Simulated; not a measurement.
## MgNi₃Te₄: competing structures

Method: DFT PBE, scalar-relativistic, plane waves, PAW. All cells share a 420 eV cutoff and Γ-centred k meshes spaced at most about 0.3 Å⁻¹ (about 0.25 or finer for metals, 2π included). No spin polarisation.

Formation energies are uncorrected and refer to the elements' standard structures at the same level.

These are static total energies at zero pressure. Only the structures computed here compete, so a lower one can exist. Spin–orbit coupling, which can matter for Te, is left out. The reference form of Te is held partly by dispersion forces, which this level lacks.

Invented guesses were relaxed alike, and ends that match in structure were merged. ΔE counts from the first row. Coordination counts Te atoms around Mg and Ni (those within 1.25 times the shortest such distance or 1.15 times the sum of covalent radii). The ends were matched against large subsets of the Crystallography Open Database and the Materials Project, so a missing match doesn't prove that a structure is unreported.

```
#                                reached from  type and space group  atoms  Å³/atom  coordination  ΔE (meV/atom)  gap on mesh (eV)  in databases
1  Mg and Ni ordered on nickel arsenide sites       P-3m1 (No. 164)      8     20.5    Mg 6, Ni 6              0              0.00      no match
2      Mg and Ni ordered on zinc blende sites       P-4m2 (No. 115)      8     25.8    Mg 4, Ni 4             69              0.00      no match
3      Mg and Ni ordered on zinc blende sites       P-43m (No. 215)      8     25.8    Mg 4, Ni 4             83              0.00      no match
```

The lowest: Space group P-3m1 (No. 164), trigonal, a = 4.102 Å, c = 11.235 Å. Mg has 2 Ni at 2.94 Å and 6 Te at 2.95 Å; Ni on a site of symmetry -3m is surrounded by 2 Ni at 2.68 Å and 6 Te at 2.68 Å; around Ni on a site of symmetry 3m lie 6 Te at 2.65–2.76 Å, 1 Ni at 2.68 Å and 1 Mg at 2.94 Å; around Te on its first site lie 3 Ni at 2.65 Å and 3 Mg at 2.95 Å; around Te on its second site lie 6 Ni at 2.68–2.76 Å. Its energy over the elements is −0.26 eV/atom. Whether it is stable depends on the other phases of the system, which aren't compared here. An observed structure of this formula, if there is one, may be missing.

```
Mg Ni Te
1.0
     4.10152    0.00000    0.00000
    -2.05076    3.55202    0.00000
     0.00000    0.00000   11.23476
Mg Ni Te
1 3 4
Direct
  0.00000 0.00000 0.00000
  0.00000 0.00000 0.50000
  0.00000 0.00000 0.26184
  0.00000 0.00000 0.73816
  0.33333 0.66667 0.15632
  0.33333 0.66667 0.61132
  0.66667 0.33333 0.38868
  0.66667 0.33333 0.84369
```

The second: Space group P-4m2 (No. 115), tetragonal, a = 4.212 Å, c = 11.653 Å. Mg is surrounded by 4 Te at 2.79 Å; Ni on a site of symmetry 2mm has 4 Te at 2.49–2.50 Å; around Ni on a site of symmetry -4m2 lie 4 Te at 2.49 Å; around Te on its first site lie 4 Ni at 2.49–2.50 Å; 1 more site not described. Counting Te atoms around Mg and Ni, the first has Mg 6, Ni 6 and the second has Mg 4, Ni 4. Shaken at random and relaxed again, row 1 came back. Cells without such a test can be saddle points. Some structure types and database cells were kept out of the candidates from the start, so a known form may be missing.
